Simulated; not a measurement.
Relaxed free-standing sheet of GdClF:

```
CELL_PARAMETERS angstrom
3.69705 0.00000 0.00000
-1.84852 3.20173 0.00000
0.00000 0.00000 32.00000
ATOMIC_POSITIONS crystal
Gd 0.00000 0.00000 0.50666
F 0.33333 0.66667 0.54201
Cl 0.66667 0.33333 0.45133
```

The calculation used an electronic-structure code, DFT PBE+D3(BJ), scalar-relativistic, plane waves, PAW. Plane waves to 420 eV, a k mesh through Γ of 15×15×1 on the computed 3-atom cell and Gaussian smearing (0.10 eV); collinear spin with starting moments 7.4 0.0 0.0 μB. The sheet is isolated along c (Coulomb cut-off).

For the sheet, the band gap on the sampled k points is none (metal), the work function is 2.42 eV (top face), 3.65 eV (bottom face) and the moment is 7.32 μB per cell. The bader charges (e) is Gd1 1.63, F2 -0.85, Cl3 -0.78.

The state reached may not be the lowest one. Spin-orbit coupling is left out, which matters for the bands of heavy elements. Without a Hubbard U the f levels lie too near the Fermi level, so gaps, band edges and the localisation of f electrons are unreliable. The sheet is a generated trial structure of the 1T type, which may not exist. Semilocal functionals without U can misjudge the magnetic state of such a slab.

The PBE+D3(BJ) single point behind this (3 atoms in its input) took 81 s on 4 threads of Arm Neoverse V2, with a peak memory of 1.4 GiB. Command: `dft run input.yaml --threads 4 --pin off --max-ram 10240MiB --backend cpu --events-out ev --progress --plain --runs-dir out`. The host was shared, so the time is rough. The program was a development build.
